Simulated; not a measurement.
SrTe built on the CsCl prototype, relaxed with r2SCAN: 4 runs in a PAW code, each a calculation of independent-particle optics. It is cubic, Pm-3m (No. 221); conventional cell a = 4.079 Å, 33.93 Å³ an atom. Sr has 8 Te at 3.53 Å; Te has 8 Sr at 3.53 Å. (Calculated; spin-unpolarised; the phase may be known or hypothetical.)

```yaml
crystal:
  lattice:
    - [4.07897, 0.00000, 0.00000]
    - [0.00000, 4.07897, 0.00000]
    - [0.00000, 0.00000, 4.07897]
  atoms:
    - { symbol: Sr, position: [0.00000, 0.00000, 0.00000] }
    - { symbol: Te, position: [0.50000, 0.50000, 0.50000] }
```

On meshes this coarse, single peaks can be features of the mesh. No local fields, no excitons; the zone sum runs over the cells of the mesh, and ε∞ includes the bands left out of the spectrum. Up to four peaks are listed, those above 15 % of the tallest and inside the complete range; the four can differ from row to row. Rows marked drawn have settings drawn at random (some not listed).

| functional | k mesh | broadening (eV) | scissors (eV) | range (eV) | settings | direct gap on the mesh before scissors (eV) | ε∞ xx | ε∞ yy | ε∞ zz | complete up to (eV) | tallest peaks of mean ε₂ (eV) |
| --- | --- | --- | --- | --- | --- | --- | --- | --- | --- | --- | --- |
| r2SCAN | 6×6×6 | 0.1 | 0.00 | 0–12 | chosen | 0.91 | 7.19 | 7.19 | 7.19 | 12.0 | 2.95 4.55 6.55 7.20 |
| PBE | 6×6×6 | 0.1 | 0.61 (to HSE06) | 0–12 | chosen | 0.47 | 7.69 | 7.69 | 7.69 | 12.0 | 3.15 4.45 4.70 6.65 |
| r2SCAN | 4×4×4 | 0.15 | 2.50 | 0–20 | drawn | 0.89 | 5.15 | 5.15 | 5.15 | 20.0 | 5.40 7.00 9.00 11.20 |

Q: Estimate from these rows what the further settings give.

| functional | k mesh | broadening (eV) | scissors (eV) | range (eV) | settings |
| --- | --- | --- | --- | --- | --- |
| PBE | 6×6×6 | 0.1 | 0.00 | 0–12 | chosen |

A:

| functional | k mesh | broadening (eV) | scissors (eV) | range (eV) | settings | direct gap on the mesh before scissors (eV) | ε∞ xx | ε∞ yy | ε∞ zz | complete up to (eV) | tallest peaks of mean ε₂ (eV) |
| --- | --- | --- | --- | --- | --- | --- | --- | --- | --- | --- | --- |
| PBE | 6×6×6 | 0.1 | 0.00 | 0–12 | chosen | 0.47 | 8.72 | 8.72 | 8.72 | 12.0 | 2.55 3.80 4.10 6.05 |

No spin-orbit coupling is included; it can move band edges with weight on the heavy atoms by tenths of an eV.

Run times: 4 timed runs behind this (inputs of 2 atoms) took 4.1 to 6.9 s of wall time each, on 4 threads of Arm Neoverse V2. Launch command: `dft run input.yaml --threads 4 --pin off --max-ram 3686MiB --backend cpu --events-out ev --progress --plain --runs-dir out`. The hosts were shared, and the program was a development build.
